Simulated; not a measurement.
**PbCl2 (MoSi2-type structure)**

Computed with an electronic-structure code (plane waves, PAW, 420 eV cutoff): PBE, scalar-relativistic, no spin polarisation, Γ-centred 14×14×14 mesh, 0.05 eV Gaussian smearing; PAW files: the program's generated set soft_2.

```
CELL_PARAMETERS angstrom
-1.84502 1.84502 6.79972
1.84502 -1.84502 6.79972
1.84502 1.84502 -6.79972
ATOMIC_POSITIONS crystal
Pb 0.00000 0.00000 0.00000
Cl 0.37993 0.37993 0.00000
Cl 0.62007 0.62007 0.00000
```

The start was a prototype's sites filled with these elements. The Crystallography Open Database lists the compound in space group Pnma, so this is a trial structure.

The cell is relaxed to zero pressure at this level.

The cell has space group I4/mmm (read at 0.01 Å). In it the stress is 0.00, 0.00, 0.00, 0.00, 0.00, 0.00 GPa and the largest force component 0.000 eV/Å. Each change below starts from this cell, without further relaxation. Stress is in GPa, positive in compression, in the order xx, yy, zz, yz, xz, xy; energies are counted from the cell above.

**Question.** One atom was moved along a Cartesian axis, and these forces appeared. Which atom, and about how far?
```tsv
atom	Fx (eV/Å)	Fy	Fz
Pb1	0.000	0.000	-0.960
Cl2	0.000	0.000	0.439
Cl3	0.000	0.000	0.521
```

**Answer.** Atom 1 (Pb) is moved by 0.20 Å along z; the energy changes by 97.0 meV per cell.

**Question.** What happens when atom 3 (Cl) is moved by 0.08 Å along z?

**Answer.** The energy changes by 12.7 meV per cell, and the force on it along the shift is -0.313 eV/Å (−F/u = 3.91 eV/Å²). Stress: -0.38, -0.38, -1.24, 0.00, 0.00, 0.00. The gap on the mesh goes from 3.09 eV to 3.08 eV.
```tsv
atom	Fx (eV/Å)	Fy	Fz
Pb1	0.000	0.000	0.189
Cl2	0.000	0.000	0.124
Cl3	0.000	0.000	-0.313
```
In a harmonic crystal the energy would rise by −½F·u = ½ × 3.91 × 0.08² eV = 12.5 meV, which matches.

**Question.** A single strain component, atoms carried along, gave the stress -0.18, -0.18, -0.52, 0.00, 0.00, 0.00. Which component, and about how large?

**Answer.** An engineering strain of 1 % in zz; the energy changes by 1.5 meV per cell.

**Question.** A single strain component, atoms carried along, gave the stress -1.39, -0.38, -0.34, 0.00, 0.00, 0.00. Which component, and about how large?

**Answer.** An engineering strain of 2 % in xx; the energy changes by 8.2 meV per cell.

**Question.** All atoms and the cell are disturbed at random:
```xyz
3
Lattice="-1.8419 1.8712 6.7774 1.8710 -1.8480 6.7790 1.8108 1.8168 -6.7711" Properties=species:S:1:pos:R:3 pbc="T T T"
Pb    0.1953   -0.0461   -0.0685
Cl   -0.0219   -0.0762    5.0079
Cl   -0.1444    0.1456    8.6171
```
Give the energy change, the stress and the forces.

**Answer.** 128.7 meV per cell; stress -0.07, -0.76, -4.36, -0.18, -0.27, -0.07 GPa. The gap on the mesh goes from 3.09 eV to 2.78 eV.
```tsv
atom	Fx (eV/Å)	Fy	Fz
Pb1	0.198	-0.093	0.377
Cl2	-0.071	0.092	0.543
Cl3	-0.127	0.001	-0.919
```

**Question.** All atoms and the cell are disturbed at random:
```
CELL_PARAMETERS angstrom
-1.77852 1.83370 6.65764
1.93954 -1.88972 6.71653
1.78706 1.89826 -6.67284
ATOMIC_POSITIONS crystal
Pb 0.00815 0.99824 0.00153
Cl 0.37800 0.39381 0.01157
Cl 0.61385 0.60794 0.98690
```
Give the energy change, the stress and the forces.

**Answer.** 18.1 meV per cell; stress -0.39, -0.46, 1.13, 0.07, -0.05, -0.06 GPa. The gap on the mesh goes from 3.09 eV to 3.06 eV.
```tsv
atom	Fx (eV/Å)	Fy	Fz
Pb1	-0.012	0.014	-0.229
Cl2	0.007	-0.019	-0.103
Cl3	0.005	0.004	0.332
```

Semilocal functionals underestimate band gaps, commonly by a third or more. Spin–orbit coupling, which matters for such heavy elements, is left out. The structure is layered, and this functional has no dispersion term, so the layers' spacing is poorly fixed, often too long, and so is what hangs on it.

Timing: 7 timed runs behind this (PBE single point; inputs of 3 atoms) took 9.6 to 85 s of wall time each (median 24 s), on 2 threads of Arm Neoverse V2. Launch command: `dft run input.yaml --threads 2 --pin off --max-ram 2662MiB --backend cpu --events-out ev --progress --plain --runs-dir out`. The hosts were shared, so the times are rough. The program was a development build.
